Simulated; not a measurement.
# TaNO under strain: ¹⁸¹Ta nuclear quadrupole resonance

Cell: an entry of the Crystallography Open Database (COD), relaxed with PBE at fixed cell and then changed (z compressed by 3 %, ions relaxed).

```yaml
crystal:
  lattice:
    - [4.99000, 0.00000, 0.00000]
    - [0.00000, 5.05000, 0.00000]
    - [-0.88509, 0.00000, 4.97040]
  atoms:
    - { symbol: Ta, position: [0.29331, 0.04487, 0.21455] }
    - { symbol: Ta, position: [0.70669, 0.54487, 0.28545] }
    - { symbol: Ta, position: [0.70669, 0.95513, 0.78545] }
    - { symbol: Ta, position: [0.29331, 0.45513, 0.71455] }
    - { symbol: N, position: [0.44140, 0.75617, 0.48369] }
    - { symbol: N, position: [0.55860, 0.25617, 0.01631] }
    - { symbol: N, position: [0.55860, 0.24383, 0.51631] }
    - { symbol: N, position: [0.44140, 0.74383, 0.98369] }
    - { symbol: O, position: [0.06525, 0.33624, 0.33500] }
    - { symbol: O, position: [0.93475, 0.83624, 0.16500] }
    - { symbol: O, position: [0.93475, 0.66376, 0.66500] }
    - { symbol: O, position: [0.06525, 0.16376, 0.83500] }
```

Atoms are numbered from 1 in the order listed; like atoms form one site, named after its first atom.

Level of theory: DFT, PBE, plane waves and PAW, scalar-relativistic, 420 eV cutoff, Γ-centred 6×6×6 k-points, Fermi–Dirac smearing 0.02 eV.

¹⁸¹Ta: I = 7/2, Q = 3170 mb (year-2017 value). Static lattice, zero field.

Q: Predict the zero-field ¹⁸¹Ta lines of each site.

A: For I = 7/2 and η = 0 the lines are |C_Q|/14 times 1, 2 and 3; η shifts the lowest up most.

```tsv
site	atoms	V_zz (10²¹ V/m²)	C_Q (MHz)	η	line frequencies (MHz)
Ta	1, 2, 3, 4	16.05	1231	0.89	162.2, 216.3, 241.1
```

Without spin–orbit coupling the gradients at and beside Ta can be off by some per cent, at some sites by more. With these PAW files V_zz is typically within 2 to 3 % of all-electron values, but misses above 10 % occur on Ta. At this changed cell the PBE pressure is 11 GPa.

Cost: the run behind this (12 atoms in its input) took 54 s of wall time on 4 threads of Intel Xeon Platinum 8259CL (Skylake/Cascade Lake), with a peak memory of 0.95 GiB. The command was `dft run input.yaml --threads 4 --pin off --max-ram 8192MiB --backend cpu --events-out ev --progress --plain --runs-dir out`. The host was shared, so the time is rough. The program was a development build.
